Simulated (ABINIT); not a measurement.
The system is Li3Sb.

```xyz
4
Lattice="4.8550 0.0000 0.0000 -2.4275 4.2045 0.0000 0.0000 0.0000 5.3151" Properties=species:S:1:pos:R:3 pbc="T T T"
Li    0.0000    0.0000    2.6575
Li    0.0000    2.8030    0.0000
Li    2.4275    1.4015    0.0000
Sb    0.0000    0.0000    0.0000
```

The cell was built by a generator and needn't be a form met in nature.

The cell isn't the ideal one: cell taken from the last step of an earlier PBE relaxation by this program, which needn't have reached its minimum.

Base run:

| Property | Result |
| --- | --- |
| Program | ABINIT 10.8.3 (patched build) |
| Functional | RPBE |
| Potentials or basis | JTH PAW PBE v2.0 |
| Cutoff | 408 eV |
| k mesh | 7 × 7 × 6 |
| Occupations | fermi-dirac, width 0.05 eV |
| Spin | no spin polarisation |

Its results: band gap on the k mesh 1.11 eV, indirect (least direct gap 1.46 eV).

**Question.** The run is repeated on the same cell with these changes: functional from RPBE to PBE. What comes out?

**Answer.** Band gap on the k mesh 1.01 eV, indirect (least direct gap 1.32 eV).

Caveats: spin-orbit coupling is left out, which moves the levels of the heavy elements; an odd mesh through Γ misses points on the zone boundary, where band edges often lie.

Wall-clock times with 4 atoms in the input: RPBE single point, 32 s; PBE band structure, 80 s. They ran on one thread of Arm Neoverse V2. Launch command: `abinit run.abi > log 2>&1`. Each time covers all that its run computed. The hosts were shared with other jobs, which can slow a run.
